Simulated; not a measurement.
**ThTe (CsCl type): equation of state and elastic constants**

The task here is to estimate one member of a computed series from the others.

Computed with an electronic-structure code (DFT PBE, scalar-relativistic, plane waves, PAW, unless a step's input says otherwise).

### The structure to begin with

It takes space group Pm-3m (No. 221, cubic). The conventional cell has a = 3.850 Å, b = 3.850 Å, c = 3.850 Å, α = 90.00°, β = 90.00°, γ = 90.00°. Around Th (site symmetry m-3m) lie 8 Te at 3.33 Å. Te (site symmetry m-3m) is surrounded by 8 Th at 3.33 Å.

Coordinates:

```cif
data_structure
_symmetry_space_group_name_H-M 'Pm-3m'
_symmetry_Int_Tables_number 221
_cell_length_a 3.8503
_cell_length_b 3.8503
_cell_length_c 3.8503
_cell_angle_alpha 90.000
_cell_angle_beta 90.000
_cell_angle_gamma 90.000
_cell_volume 57.08
loop_
_atom_site_label
_atom_site_type_symbol
_atom_site_symmetry_multiplicity
_atom_site_Wyckoff_symbol
_atom_site_fract_x
_atom_site_fract_y
_atom_site_fract_z
_atom_site_occupancy
Th1 Th 1 a 0.00000 0.00000 0.00000 1
Te1 Te 1 b 0.50000 0.50000 0.50000 1
```

An earlier run at PBE left this cell at 28.541 Å³/atom and 0.01 GPa (10×10×10 mesh).

Volume factors to run: 0.980, 1.020, 0.960, 1.040, 1.070, 1.100, 0.945.

Set-up of the first run:

Input file input.yaml:

```yaml
crystal:
  lattice:
    - [3.8245005776, 0.0, 0.0]
    - [0.0, 3.8245005776, 0.0]
    - [0.0, 0.0, 3.8245005776]
  atoms:
    - { symbol: Th, position: [0.0, 0.0, 0.0] }
    - { symbol: Te, position: [0.5, 0.5, 0.5] }
basis:
  ecutwfc: 420
  ecutrho_ratio: 4
kpoints:
  mp_grid: { grid: [10, 10, 10] }
hamiltonian:
  xc: pbe
scf:
  occupations: { method: gaussian, width: 0.05 }
output:
  forces: true
  stress: true
  eigenvalues: true
```

Steps of the session up to this table: Scaling the volume by 0.980; Volume × 1.020; Volume × 0.960; At 1.040 of the relaxed volume; Volume × 1.070; At 1.100 of the relaxed volume; At 0.945 of the relaxed volume.

One table of the session follows, with a row left open; its other results are not shown here.

It belongs to the step «Energy and pressure against volume». 

| volume (Å³/atom) | energy (meV/atom) | pressure (GPa) |
| --- | --- | --- |
| 26.971 | 25.36 | 5.44 |
| 27.399 | 13.05 | 3.80 |
| 27.970 | 3.15 | 1.80 |
| 28.541 | 0.00 | 0.01 |
| 29.112 | ? | ? |
| 29.683 | 11.25 | -3.04 |
| 30.539 | 32.73 | -4.92 |
| 31.395 | 63.49 | -6.52 |

Q: Estimate the row for volume (Å³/atom) = 29.112 from the others.

Worked estimate for «energy (meV/atom)». A straight line through the neighbours (28.541, 0.00) and (29.683, 11.25) gives 0.00 + (11.25 − 0.00) × (29.112 − 28.541) / (29.683 − 28.541) = 5.62; a parabola fitted to 4 rows on both sides gives 3.02.

**Answer.** energy (meV/atom): 2.91; pressure (GPa): -1.60. In «energy (meV/atom)» the line misses by +2.71 and the parabola by +0.11.

Wall time of the runs with 2 atoms in the input, where recorded: PBE single point (8 runs), 0.81 to 7.9 s each; PBE elastic-constant run, 9.3 s. They ran on 2 threads (processor not recorded). Launch command: `dft run input.yaml --threads 2 --pin off --max-ram 2662MiB --backend cpu --events-out ev --progress --plain --runs-dir out`. The times give a sense of scale, and aren't a controlled comparison. The program was a development build.
